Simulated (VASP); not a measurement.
Wanted: the native input for a VASP 6.6.1 run.

```yaml
Task: relaxation of cell and atoms
Functional: PBEsol
Potentials_or_basis: VASP PAW PBE potentials, release 64 (In_d, Ga_d, As)
Cutoff: 600 eV
k_mesh: 2 × 2 × 2
Occupations: gaussian, width 0.02 eV
Spin: no spin polarisation
Further_INCAR_settings: ALGO = Normal; EDIFF = 1e-06; IBRION = 2; EDIFFG = -0.01; NSW = 60; ISIF = 3
```

The structure of InGaAs2 lies in POSCAR:

```
InGaAs2
1.0
   -2.9643263600     -5.9286527100      2.9643263600
    2.9643263600      2.9643263600      5.9286527100
   -5.9286527100      5.9286527100      0.0000000000
In Ga As
4 4 8
Direct
    0.0000000000      0.0000000000      0.0000000000
    0.0000000000      0.0000000000      0.5000000000
    0.5000000000      0.2500000000      0.3750000000
    0.5000000000      0.2500000000      0.8750000000
    0.0000000000      0.5000000000      0.2500000000
    0.5000000000      0.7500000000      0.1250000000
    0.0000000000      0.5000000000      0.7500000000
    0.5000000000      0.7500000000      0.6250000000
    0.1250000000      0.1875000000      0.2812500000
    0.6250000000      0.4375000000      0.1562500000
    0.1250000000      0.6875000000      0.0312500000
    0.1250000000      0.1875000000      0.7812500000
    0.6250000000      0.4375000000      0.6562500000
    0.1250000000      0.6875000000      0.5312500000
    0.6250000000      0.9375000000      0.4062500000
    0.6250000000      0.9375000000      0.9062500000
```

The cell comes from a database or a generator and needn't be the stable form of this composition.

One way to write it, as run:

INCAR

```
ALGO = Normal ; EDIFF = 1E-6
EDIFFG = -0.01 ; ENCUT = 600
GGA = PS ; IBRION = 2
ISIF = 3 ; ISMEAR = 0
KPAR = 2 ; LASPH = True
LCHARG = False ; LREAL = False
LWAVE = False ; NELM = 100
NSW = 60 ; PREC = Accurate
SIGMA = 0.02
```

KPOINTS

```
k-points
0
Gamma
  2 2 2
```

Potentials or basis: VASP PAW PBE potentials, release 64 (In_d, Ga_d, As).

Run with:

```bash
$ cat potpaw_PBE.64/In_d/POTCAR potpaw_PBE.64/Ga_d/POTCAR potpaw_PBE.64/As/POTCAR > POTCAR
$ mpirun -np 8 vasp_std > vasp.out
```

It gave:

```
Relaxed volume                         : 25.50 Å³/atom
Relaxed cell                           : a = 7.209 Å, b = 7.205 Å, c = 8.335 Å, α = 89.67°, β = 106.80°, γ = 99.81°
Space group after relaxing (to 0.05 Å) : P1 (No. 1)
Energy gained by relaxing              : 44.8 meV/atom
Ionic steps                            : 23
Pressure after relaxing                : 0.0 GPa
Largest force after relaxing           : 0.006 eV/Å
Band gap on the k mesh                 : 0.08 eV
```

Caveat: the k mesh is coarse (spacing up to 0.46 Å⁻¹), so the values aren't converged; the PAW data sets were made with another functional, which shifts forces and pressure a little; spin-orbit coupling is left out, which moves the levels of the heavy elements.

Run time: 31 min on 8 MPI ranks on Intel(R) Xeon(R) Platinum 8259CL CPU @ 2.50GHz (Skylake/Cascade Lake), on a shared host, peak memory 0.35 GiB a rank.
